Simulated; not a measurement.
A generator proposed this cell of Al3Cu.

```
Al Cu
1.0
     1.38132    0.79750    9.02273
    -1.38132    0.79750    9.02273
     0.00000   -1.59501    9.02273
Al Cu
3 1
Direct
  0.75000 0.75000 0.75000
  0.25000 0.25000 0.25000
  0.50000 0.50000 0.50000
  0.00000 0.00000 0.00000
```

Level of theory: DFT PBE, scalar-relativistic, plane waves, PAW. Plane waves to 420 eV, a k mesh through Γ of 6×6×6 on the computed 4-atom cell and Gaussian smearing (0.10 eV); no spin polarisation.

Formation energies are uncorrected and refer to the elements' standard structures at the same level.

Q: How far from equilibrium is it?

A: The pressure is 1.7 GPa (the mean over three directions, positive in compression), the largest force is 0.83 eV/Å, and the energy is −0.03 eV/atom against the elements. The shortest distance is 2.76 Å.

Q: How much does it gain on relaxing, and where does it end?

A: Relaxing gains under 0.1 eV/atom (the start's value is from the coarse mesh, so the gain is rough) in 9 ionic steps and ends at −0.05 eV/atom on the finer mesh. The symmetry stays R-3m (No. 166). The volume per atom grows by 2.0 %, from 14.9 to 15.2 Å³. The shortest distance goes from 2.76 Å (Al–Cu, Al–Al and Cu–Cu) to 2.60 Å (Al–Cu). Conventional cell: a = 2.856 Å, c = 25.819 Å. Al on a site of symmetry 3m has 3 Cu at 2.60 Å and 9 Al at 2.83–2.86 Å; Al on a site of symmetry -3m has 12 Al at 2.83–2.86 Å; around Cu lie 6 Al at 2.60 Å and 6 Cu at 2.86 Å.

The last run used an 18×18×18 mesh for its 4-atom cell and Gaussian smearing of 0.10 eV. The relaxation can't lower the symmetry of the start. A later test with randomly moved atoms came back to the same energy, though modes that don't fit the test's cell weren't probed.

Wall times with 4 atoms in the input, where recorded: PBE single point, 1.4 s; PBE cell relaxation (2 runs), 7.7 to 96 s each. They ran on one thread of Intel Xeon Platinum 8488C (Sapphire Rapids). Launch command: `dft run input.yaml --threads 1 --pin off --max-ram 2560MiB --backend cpu --events-out ev --progress --plain --runs-dir out`. The times give a sense of scale, and aren't a controlled comparison. The hosts were shared with other jobs. The program was a development build.
